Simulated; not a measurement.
Method: DFT PBE, scalar-relativistic, plane waves, PAW. Settings: cutoff 420 eV, Γ-centred meshes spaced at most about 0.3 Å⁻¹, and about 0.25 Å⁻¹ or finer for metals (2π included), Gaussian smearing. No spin polarisation.

Each guess is relaxed in cell and atoms at zero pressure, on a coarse mesh first where it starts far from rest and then on a converged one. The steps can't lower the symmetry of the start, but it can rise. Energies are static (0 K, no zero-point motion).

Two unrelaxed guesses for W2Cl:

A.

Space group P-3m1 (No. 164). a = 3.587 Å, b = 3.587 Å, c = 4.951 Å, α = 90.00°, β = 90.00°, γ = 120.00°
```tsv
atom	site	symmetry	x	y	z
W	2d	3m.	0.3333	0.6667	0.2500
Cl	1a	-3m.	0.0000	0.0000	0.0000
```

B.

Space group P6/mmm (No. 191). a = 3.668 Å, b = 3.668 Å, c = 5.649 Å, α = 90.00°, β = 90.00°, γ = 120.00°
```csv
atom,site,symmetry,x,y,z
W,2c,-6m2,0.3333,0.6667,0.0000
Cl,1b,6/mmm,0.0000,0.0000,0.5000
```

Task: Do they relax into the same structure? If not, which is lower?

Result: No. A ends lower, by 0.98 eV/atom. A: P-3m1 at 18.4 Å³/atom → P-3m1 at 18.6 Å³/atom; B: P6/mmm at 21.9 Å³/atom → P6/mmm at 17.5 Å³/atom. Counting Cl atoms around W (those within 1.25 times the shortest such distance or 1.15 times the sum of covalent radii), the end of A has W 3 and the end of B has W 6. End of A. Conventional cell: a = 3.229 Å, c = 6.190 Å. Around W lie 3 W at 2.47 Å, 3 Cl at 2.95 Å and 6 W at 3.23 Å; Cl is surrounded by 6 W at 2.95 Å and 6 Cl at 3.23 Å. End of B. Conventional cell: a = 4.651 Å, c = 2.795 Å. Around W lie 5 W at 2.69–2.80 Å and 6 Cl at 3.03 Å; around Cl lie 2 Cl at 2.80 Å and 12 W at 3.03 Å.

Ends held by symmetry can be saddle points. Neither end is the lowest form computed: that has space group R-3m (No. 166) and lies 9 meV/atom below the better end. Even the lowest of the cells shown lies +0.40 eV/atom against the elements. These runs have no spin–orbit coupling, which can matter for W. In P-3m1, P6/mmm an odd number of electrons in the primitive cell allows no gap without spin; a larger cell or a magnetic state could open one. A magnetic state wasn't ruled out in cells without spin, among them P-3m1, P6/mmm. Some types were kept out of the candidates beforehand, so the set may lack a known form.
